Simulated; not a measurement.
Here is a calculation.

File input.yaml:

```yaml
crystal:
  lattice:
    - [1.91833684, 1.10755229, 6.96429475]
    - [-1.91833684, 1.10755229, 6.96429475]
    - [0.0, -2.21510458, 6.96429475]
  atoms:
    - { symbol: Li, position: [0.5, 0.5, 0.5] }
    - { symbol: Yb, position: [0.0, 0.0, 0.0], spin: 2.5 }
    - { symbol: S, position: [0.2667, 0.2667, 0.2667] }
    - { symbol: S, position: [0.7333, 0.7333, 0.7333] }
hamiltonian:
  xc: pbe
  pseudopotentials: { kind: paw }
magnetization:
  spin_polarized: true
kpoints:
  mp_grid: { grid: [8, 8, 8] }
scf:
  occupations: { method: fermi_dirac, width: 0.05 }
output:
  forces: true
  stress: true
  eigenvalues: true
```

Potentials or basis: built-in PAW.

Run with:

```sh
$ dft run input.yaml --threads 2 --pin off --max-ram 5120MiB --backend cpu --events-out ev --progress --plain --runs-dir out
```

(1) Estimate the band gap on the k mesh.

(2) Estimate the net moment.

(3) Estimate the site moments.

Results:

(1) none (metal or under the smearing width).

(2) 0.76 μB per cell.

(3) Li +0.00; Yb +0.54; S +0.08 μB.

Caveat: spin-orbit coupling is left out, which moves the levels of the heavy elements; without U or exact exchange the f levels are misplaced, which can close gaps and shift moments and volumes; forces of over 1 eV/Å show positions far from the minimum, so gaps and moduli don't describe the material at rest.

Timing: the PBE single point behind this (4 atoms in its input) took 4.5 s (wall time) on 2 threads of AMD EPYC 9R45 (Zen 5), with a peak memory of 0.62 GiB. The host was shared, and the program was a development build.
